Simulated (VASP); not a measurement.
# MoS₂: layer in an electric field

MoS₂, sheet, 3 atoms in the cell. PBE; PAW potentials S, Mo_sv (PBE set).

Crystal: single layer, 1T (octahedral); Vacuum (Å): 24; k-point spacing in the plane (1/Å): 0.16; In-plane mesh in multiples of three: yes; Starting cell: layer relaxed first with the same functional; Layers: 1; Field step (eV/Å): 0.02.

## Input

INCAR.step1:
```
PREC = Accurate ; ENCUT = 470
EDIFF = 1E-7 ; ISMEAR = 0
SIGMA = 0.02 ; LREAL = False
LASPH = True ; ALGO = Normal
NELM = 150 ; LWAVE = False
LCHARG = False ; GGA = PE
KPAR = 4 ; LDIPOL = True
IDIPOL = 3 ; DIPOL = 0.5 0.5 0.5
AMIN = 0.01 ; EFIELD = -0.02
```

INCAR.step2, as INCAR.step1 but for:
```
- EFIELD = -0.02
```

INCAR.step3 changes the same tag again: EFIELD = 0.02.

KPOINTS:
```
Automatic mesh
0
Gamma
  15 15 1
  0 0 0
```

POSCAR:
```
MoS2
1.0
    3.1821500438      0.0000000000      0.0000000000
    1.5910750219      2.7558227766      0.0000000000
    0.0000000000      0.0000000000     27.1824455552
S Mo
2 1
Direct
    0.0000000000      0.0000000000      0.4414613827
    0.6666666667      0.6666666667      0.5585386173
    0.3333333333      0.3333333333      0.5000000000
```

Commands (each step's output is kept before the next begins):
```
cat potpaw_PBE.64/S/POTCAR potpaw_PBE.64/Mo_sv/POTCAR > POTCAR
cp INCAR.step1 INCAR
mpirun -np 4 vasp_std > vasp.out
rm WAVECAR CHG
cp INCAR.step2 INCAR
mpirun -np 4 vasp_std > vasp.out
rm WAVECAR CHG
cp INCAR.step3 INCAR
mpirun -np 4 vasp_std > vasp.out
```

## Result

- Polarisability along the normal (Å³ per cell): 3.68
- 4 pi alpha over area (Å): 5.28

Field series:

| EFIELD (eV/Å) | dipole along z (e Å, as printed) | gap on the mesh (eV) |
|---|---|---|
| -0.020 | -0.0051 | 0.000 |
| 0.000 | 0.0000 | 0.000 |
| 0.020 | 0.0051 | 0.000 |

Limits: The ions are held, so this is the electronic part of the response.

VASP 6.6.1 took 121 s on 4 cores (Intel Xeon 6975P-C (Granite Rapids)), a shared host.
